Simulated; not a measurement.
Equilibrium volume of NbAs by functional

```cif
data_structure
_symmetry_space_group_name_H-M 'Fm-3m'
_symmetry_Int_Tables_number 225
_cell_length_a 5.2752
_cell_length_b 5.2752
_cell_length_c 5.2752
_cell_angle_alpha 90.000
_cell_angle_beta 90.000
_cell_angle_gamma 90.000
_cell_volume 146.80
loop_
_atom_site_label
_atom_site_type_symbol
_atom_site_symmetry_multiplicity
_atom_site_Wyckoff_symbol
_atom_site_fract_x
_atom_site_fract_y
_atom_site_fract_z
_atom_site_occupancy
Nb1 Nb 4 a 0.00000 0.00000 0.00000 1
As1 As 4 b 0.50000 0.00000 0.00000 1
```

The runs use the primitive cell with vectors (0.000, 2.638, 2.638), (2.638, 0.000, 2.638), (2.638, 2.638, 0.000) Å, to which the k mesh refers.

The structure is cubic, space group Fm-3m (No. 225). Conventional cell: a = 5.275 Å, b = 5.275 Å, c = 5.275 Å, α = 90.00°, β = 90.00°, γ = 90.00°. Nb (site symmetry m-3m) is surrounded by 6 As at 2.64 Å. As (site symmetry m-3m) is surrounded by 6 Nb at 2.64 Å.

The structure comes from a relaxation in the same program, started in the rocksalt type, and has space group Fm-3m. Whether it is a known phase or the ground state wasn't checked.

All-electron LAPW, scalar-relativistic.

Numerical set-up: a Γ-centred 11×11×11 k mesh, Fermi–Dirac smearing of 0.05 eV, basis error target 0.25 meV/atom, no spin polarisation.

With PBE, a Birch–Murnaghan fit over five volumes gives V0 = 18.35 Å³/atom, B0 = 143.6 GPa and B0′ = 4.43. At the listed cell (18.35 Å³/atom) the functionals give these pressures:

```
functional  P (GPa)
       PBE    -0.02
       LDA    -8.06
    PBEsol    -5.18
    r²SCAN    -1.35
```

(1) Taking the stiffness at this cell, B = B0 + B0′P = 143.6 GPa, to hold for all functionals, estimate each one's zero-pressure volume for this shape.

(2) A second LDA run at V/V(cell) = 0.96 gives -2.24 GPa. Use both LDA points to improve its estimate.

(3) A second r²SCAN run at V/V(cell) = 0.96 gives 5.19 GPa. Use both r²SCAN points to improve its estimate.

## Answers

(1) Murnaghan's form from the cell, V0 = V (1 − B0′P/B)^(−1/B0′), gives LDA 17.45, PBEsol 17.75, r²SCAN 18.18 Å³/atom, against 18.35 for PBE; in length, LDA -1.7 %, PBEsol -1.1 %, r²SCAN -0.3 % from PBE. Each functional's own stiffness differs, by 20 to 30 % at times, and the shifts of volume are uncertain by as much.

(2) The mean modulus over that step is −ΔP/Δln V = 143 GPa. A Murnaghan curve with the same B0′ through both points has B0 = 166 GPa and V0 = 17.37 Å³/atom, which replaces the first estimate of 17.45.

(3) The mean modulus over that step is −ΔP/Δln V = 160 GPa. A Murnaghan curve with the same B0′ through both points has B0 = 152 GPa and V0 = 18.18 Å³/atom, which confirms the first estimate of 18.18.

Run times: 10 timed runs behind this (inputs of 2 atoms) needed 20 to 74 s of wall time each (median 33 s), on one thread of Arm Neoverse N1 (where recorded). Launch command: `dft run input.yaml --threads 1 --pin off --max-ram 2048MiB --backend cpu --events-out ev --progress --plain --runs-dir out`. Some hosts were shared, and the program was a development build.
